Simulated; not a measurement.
**In3SbN2 (ordering on zincblende): the band gap by level of theory**

All numbers come from an electronic-structure code. Values at 0 K without nuclear motion; no magnetic order is allowed, and the phase may be a hypothetical one.

In3SbN2 as one 6-atom ordering (I-4m2) on the zincblende lattice, relaxed with r2SCAN. The symmetry is I-4m2 (No. 119, tetragonal); conventional cell a = 3.789 Å, c = 17.494 Å, 20.93 Å³ an atom. N is surrounded by 4 In at 2.21–2.22 Å; In is surrounded by 4 N at 2.22 Å; In is surrounded by 2 N at 2.21 Å and 2 Sb at 2.82 Å; Sb is surrounded by 4 In at 2.82 Å.

```cif
data_structure
_symmetry_space_group_name_H-M 'P 1'
_symmetry_Int_Tables_number 1
_cell_length_a 9.1480
_cell_length_b 9.1480
_cell_length_c 9.1480
_cell_angle_alpha 156.094
_cell_angle_beta 156.094
_cell_angle_gamma 34.063
_cell_volume 125.59
loop_
_atom_site_label
_atom_site_type_symbol
_atom_site_fract_x
_atom_site_fract_y
_atom_site_fract_z
_atom_site_occupancy
N1 N 0.18413 0.18413 0.00000 1
In1 In 0.75000 0.25000 0.50000 1
N2 N 0.81587 0.81587 0.00000 1
In2 In 0.38050 0.88050 0.50000 1
Sb1 Sb 0.50000 0.50000 0.00000 1
In3 In 0.11950 0.61950 0.50000 1
```

Relaxed lattice by functional, symmetry kept:
```
functional  k mesh  a (Å)   c (Å)  volume (Å³/atom)
       PBE   8×8×8  3.809  17.881             21.62
    r2SCAN   8×8×8  3.789  17.494             20.93
```

On this one geometry the levels give:

| level | k mesh | gap (eV) | kind | edges | least direct gap (eV) | rough cost |
| --- | --- | --- | --- | --- | --- | --- |
| PBE | 10×10×10 | none (overlap 0.72) | – | – | – | 60 core-seconds |
| PBE+SOC | 10×10×10 | none (overlap 0.69) | – | – | – | 8 core-minutes |
| r2SCAN | 10×10×10 | none (overlap 0.84) | – | – | – | 2.1 core-minutes |

All runs use a smearing of 0.02 eV.
Wave cutoffs: 420 eV, 500 eV (r2SCAN).
Points off the special ones are mesh points or PBE's searched band edges, reused at the other levels.
Costs come from shared machines and give only the order; PBE's includes the band path. The runs had 4 threads of Arm Neoverse V2 (shared host).

r2SCAN gives no gap: the lowest nominally empty band dips 0.84 eV below the top of the last filled one (its bottom at k = (0.100, 0.300, -0.200), the top at S₀–Γ (0.24 of the way from S₀)), so the cell is a metal or semimetal at this level. With PBE+SOC the bands overlap by 0.69 eV (counted from 1, band 64 peaks at S₀–Γ (0.24 of the way from S₀) and band 65 bottoms out at k = (0.200, 0.400, -0.300)): no gap.

No level opens a gap, but no hybrid is among them, and semilocal functionals can close a real gap.

Only the levels marked +SOC include spin-orbit coupling.

Coordinates of k points refer to the reciprocal vectors of the primitive cell of the runs.
